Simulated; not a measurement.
All numbers below come from DFT PBE, scalar-relativistic, plane waves, PAW. Settings: cutoff 420 eV, Γ-centred meshes spaced at most about 0.3 Å⁻¹, and about 0.25 Å⁻¹ or finer for metals (2π included), Gaussian smearing. Collinear spin in cells that started with moments and kept them past the coarse steps, no spin elsewhere.

These are static total energies at zero pressure.

Two forms of GeMo were relaxed alike.

A. (no spin)

```cif
data_structure
_symmetry_space_group_name_H-M 'Fm-3m'
_symmetry_Int_Tables_number 225
_cell_length_a 5.1400
_cell_length_b 5.1400
_cell_length_c 5.1400
_cell_angle_alpha 90.000
_cell_angle_beta 90.000
_cell_angle_gamma 90.000
_cell_volume 135.80
loop_
_atom_site_label
_atom_site_type_symbol
_atom_site_symmetry_multiplicity
_atom_site_Wyckoff_symbol
_atom_site_fract_x
_atom_site_fract_y
_atom_site_fract_z
_atom_site_occupancy
Ge1 Ge 4 a 0.00000 0.00000 0.00000 1
Mo1 Mo 4 b 0.50000 0.00000 0.00000 1
```

B. (site moments under 0.1 μB)

```cif
data_structure
_symmetry_space_group_name_H-M 'Pm-3m'
_symmetry_Int_Tables_number 221
_cell_length_a 3.1262
_cell_length_b 3.1262
_cell_length_c 3.1262
_cell_angle_alpha 90.000
_cell_angle_beta 90.000
_cell_angle_gamma 90.000
_cell_volume 30.55
loop_
_atom_site_label
_atom_site_type_symbol
_atom_site_symmetry_multiplicity
_atom_site_Wyckoff_symbol
_atom_site_fract_x
_atom_site_fract_y
_atom_site_fract_z
_atom_site_occupancy
Ge1 Ge 1 b 0.50000 0.50000 0.50000 1
Mo1 Mo 1 a 0.00000 0.00000 0.00000 1
```

Question: Which is lower in energy, and by how much?

Answer: B is lower, by 0.33 eV/atom. A has the rock salt type, space group Fm-3m (No. 225), 17.0 Å³/atom and no gap on its mesh; B has the caesium chloride type, space group Pm-3m (No. 221), 15.3 Å³/atom and no gap. Counting Ge atoms around Mo (those within 1.25 times the shortest such distance or 1.15 times the sum of covalent radii), A has Mo 6 and B has Mo 8. The denser one is the lower, and pressure would at first widen the difference. Even the lower one lies +0.13 eV/atom against the reference forms of the elements (uncorrected), so neither is stable at this level. In A, Ge has 6 Mo at 2.57 Å; Mo is surrounded by 6 Ge at 2.57 Å. In B, Ge is surrounded by 8 Mo at 2.71 Å and 6 Ge at 3.13 Å; Mo is surrounded by 8 Ge at 2.71 Å and 6 Mo at 3.13 Å. Both come from invented guesses. A third cell relaxed alike, in P-6m2, lies 180 meV/atom below the lower of the two.

Cells relaxed within their symmetry can be saddle points.

Run times: 3 of the runs behind this (PBE cell relaxation; inputs of 2 atoms) took 6.9 to 32 s of wall time each, on one thread of AMD EPYC 9R45 (Zen 5). Launch command: `dft run input.yaml --threads 1 --pin off --max-ram 2560MiB --backend cpu --events-out ev --progress --plain --runs-dir out`. The hosts were shared with other jobs. The program was a development build.
